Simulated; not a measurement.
**5 guesses for Ru₂Pt and where they end**

Method: DFT PBE, scalar-relativistic, plane waves, PAW. All cells share a 420 eV cutoff and Γ-centred k meshes spaced about 0.3 Å⁻¹ or finer (0.25 for metals, 2π included). No spin polarisation in the final relaxations.

Each guess was relaxed in cell and atoms at zero pressure, within the symmetry of its start. Temperature and zero-point effects are left out. Coordination counts all near atoms (those within 1.25 times the shortest distance at each site).

```
guess                            made from  start group  V start (Å³/atom)  end group  V end (Å³/atom)  coordination at the end  gap on mesh (eV)  E over the lowest end (meV/atom)
    1  a cell proposed by chemical analogy        P-3m1               13.6          ?                ?                        ?                 ?                                 ?
    2  a cell proposed by chemical analogy       I4/mmm               13.6     I4/mmm             14.4             Ru 12, Pt 12                 0                                 0
    3  a cell proposed by chemical analogy         Cmcm               13.6       Cmcm             14.4             Ru 12, Pt 12                 0                                41
    4                            WSe2 type     P6_3/mmc               12.7   P6_3/mmc             14.4             Ru 12, Pt 12                 0                                36
    5  a cell proposed by chemical analogy         Immm               13.6       Immm             14.4             Ru 12, Pt 12                 0                                24
```

Guess 1 as it starts:

```
Ru Pt
1.0
     2.68000    0.00000    0.00000
    -1.34000    2.32095    0.00000
     0.00000    0.00000    6.56000
Ru Pt
2 1
Direct
  0.66667 0.33333 0.66670
  0.33333 0.66667 0.33330
  0.00000 0.00000 0.00000
```

Question: Predict the end of this guess and its energy over the lowest end.

Answer: It ends in Ru and Pt ordered on fcc sites, space group P-3m1 (No. 164), with a = 2.727 Å, c = 6.727 Å, 14.4 Å³/atom and no gap; its coordination is Ru 12, Pt 12. It lies 36 meV/atom over the lowest end, within the noise of guess 4 and within the noise of guess 3. Counting all near atoms, this end and the lowest (guess 2) both have Ru 12, Pt 12.

```
Ru Pt
1.0
     2.72711    0.00000    0.00000
    -1.36356    2.36175    0.00000
     0.00000    0.00000    6.72691
Ru Pt
2 1
Cartesian
  1.3636 0.7872 4.3918
  0.0000 1.5745 2.3351
  0.0000 0.0000 0.0000
```

Energies over the elements count from the elements' standard structures at the same level, with no fitted energy shifts.

Question: Is the lowest end bound against the elements?

Answer: Too close to call: its formation energy is −0.01 eV/atom. The formation energy is too near zero to say whether this cell lies below the elements.

For metals, differences of a few meV/atom aren't resolved. Spin–orbit coupling, which can matter for Pt, is left out. With atoms moved at random, I4/mmm, Immm and P6_3/mmc came back. Without a clear test, and held by symmetry: P-3m1 and Cmcm. A lower structure may well exist outside this small set. Some types were kept out of the candidates beforehand, so the set may lack a known form.

Timing: 10 of the runs behind this (PBE cell relaxation; inputs of 3 to 6 atoms) needed 3 to 73 s of wall time each (median 17 s), on one thread of AMD EPYC 9R45 (Zen 5). Launch command: `dft run input.yaml --threads 1 --pin off --max-ram 2560MiB --backend cpu --events-out ev --progress --plain --runs-dir out`. The hosts were shared, and the program was a development build.
